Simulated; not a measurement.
# SrTe (WC type): a single-point run

Aim: a sound single-point run of SrTe (WC type). The structure is shown as the input types it.

Program: an electronic-structure code. Level of theory: DFT r2SCAN, scalar-relativistic, plane waves, PAW. These are calculated values, not measurements.

1 further run of the same task is left out (it didn't finish). Runs told in other sessions of the task aren't counted.

## Step 1: The structure to begin with

Symmetry: P-6m2, No. 187, hexagonal system. The conventional cell has a = 4.582 Å, b = 4.582 Å, c = 4.213 Å, α = 90.00°, β = 90.00°, γ = 120.00°. Sr (site symmetry -6m2) is surrounded by 6 Te at 3.38 Å. Te (site symmetry -6m2) has 6 Sr at 3.38 Å in its first shell of neighbours.

As a file:

```cif
data_structure
_symmetry_space_group_name_H-M 'P-6m2'
_symmetry_Int_Tables_number 187
_cell_length_a 4.5819
_cell_length_b 4.5819
_cell_length_c 4.2130
_cell_angle_alpha 90.000
_cell_angle_beta 90.000
_cell_angle_gamma 120.000
_cell_volume 76.60
loop_
_atom_site_label
_atom_site_type_symbol
_atom_site_symmetry_multiplicity
_atom_site_Wyckoff_symbol
_atom_site_fract_x
_atom_site_fract_y
_atom_site_fract_z
_atom_site_occupancy
Sr1 Sr 1 a 0.00000 0.00000 0.00000 1
Te1 Te 1 f 0.66667 0.33333 0.50000 1
```

## Step 2: The run

input.yaml reads:

```yaml
crystal:
  lattice:
    - [4.581927877918, -2.886733343798e-11, 0.0]
    - [-2.290963938934, 3.968065940599, 0.0]
    - [0.0, 0.0, 4.2130332028]
  atoms:
    - { symbol: Sr, position: [-2.775557561563e-17, 0.0, 0.0] }
    - { symbol: Te, position: [0.6666666666667, 0.3333333333333, 0.5] }
basis:
  ecutwfc: 500
  ecutrho_ratio: 4
kpoints:
  mp_grid: { grid: [6, 6, 6] }
hamiltonian:
  xc: r2scan
scf:
  occupations: { method: gaussian, width: 0.05 }
  convergence: { dr2_threshold: 1.0e-16 }
  max_iter: 60
output:
  forces: true
  stress: true
```

Run with:

```bash
$ dft run input.yaml --threads 2 --pin off --max-ram 2662MiB --backend cpu --events-out ev --progress --plain --runs-dir out
```

What happens when this is run?

The program finished normally. That alone doesn't make the input a sound one.

The suspect setting: scf.convergence.dr2_threshold is 1.0e-16. The risk: threshold needlessly tight. Once met, so tight a threshold does no harm; it costs cycles.

To check: delete scf.convergence.dr2_threshold (the default then holds).

Cost: of two timed runs behind this (inputs of 2 atoms), the shorter took 8.3 s of wall time and the longer 29 s, on 2 threads of Arm Neoverse V1. Of these: r2SCAN single point, 29 s. The hosts were shared, and the program was a development build.
